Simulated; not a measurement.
The calculation used DFT PBE, scalar-relativistic, plane waves, PAW. Settings: cutoff 420 eV, Γ-centred meshes spaced at most about 0.3 Å⁻¹, and about 0.25 Å⁻¹ or finer for metals (2π included), Gaussian smearing. No spin polarisation.

Each guess is relaxed in cell and atoms at zero pressure, on a coarse mesh first where it starts far from rest and then on a converged one. The steps can't lower the symmetry of the start, but it can rise. Energies are static (0 K, no zero-point motion).

Two unrelaxed guesses for SiPbS3:

A.

Space group R3m:H (No. 160). a = 6.503 Å, b = 6.503 Å, c = 7.998 Å, α = 90.00°, β = 90.00°, γ = 120.00°
```tsv
atom	site	symmetry	x	y	z
Si	3a	3m	0.3333	0.6667	0.6534
Pb	3a	3m	0.3333	0.6667	0.1636
S	9b	.m	0.6656	0.8328	0.3033
```

B.

Space group Pm-3m (No. 221). a = 5.038 Å, b = 5.038 Å, c = 5.038 Å, α = 90.00°, β = 90.00°, γ = 90.00°
```
atom  site  symmetry       x       y       z
  Si    1a      m-3m  0.0000  0.0000  0.0000
  Pb    1b      m-3m  0.5000  0.5000  0.5000
   S    3c    4/mm.m  0.0000  0.5000  0.5000
```

Problem. Which guess leads to the lower structure, and by how much?

Solution. A ends lower, by 1.15 eV/atom. A: R3m at 19.5 Å³/atom → R3m at 41.7 Å³/atom; B: Pm-3m at 25.6 Å³/atom → Pm-3m at 27.1 Å³/atom. Counting S atoms around Pb and Si (those within 1.25 times the shortest such distance or 1.15 times the sum of covalent radii, 1.27 where that leaves under three; a plus sign parts nearer from farther groups; the shortest distance is added where it exceeds 1.18 times the sum of covalent radii), the end of A has Si 3, Pb 3+3 and the end of B has Si 12 from 3.6 Å, Pb 6. End of A. Conventional cell: a = 7.252 Å, c = 13.736 Å. Around Si lie 3 S at 2.05 Å and 1 Pb at 3.19 Å; around Pb lie 3 S at 2.79 Å, 1 Si at 3.19 Å and 3 S at 3.47 Å; S is surrounded by 1 Si at 2.05 Å, 1 Pb at 2.79 Å and 1 Pb at 3.47 Å. End of B. Conventional cell: a = 5.136 Å. Si has 12 S at 3.63 Å (long against the sum of covalent radii); around Pb lie 6 S at 2.57 Å; S is surrounded by 2 Pb at 2.57 Å, 4 Si at 3.63 Å and 8 S at 3.63 Å.

Ends held by symmetry can be saddle points. Neither end is the lowest form computed: that has space group Pm (No. 6) and lies 273 meV/atom below the better end. These runs have no spin–orbit coupling, which can matter for Pb. Si stands nearly free of neighbours here, and without spin polarisation the energy of such atoms comes out too high. Some structure types and database cells were kept out of the candidates from the start, so a known form may be missing.
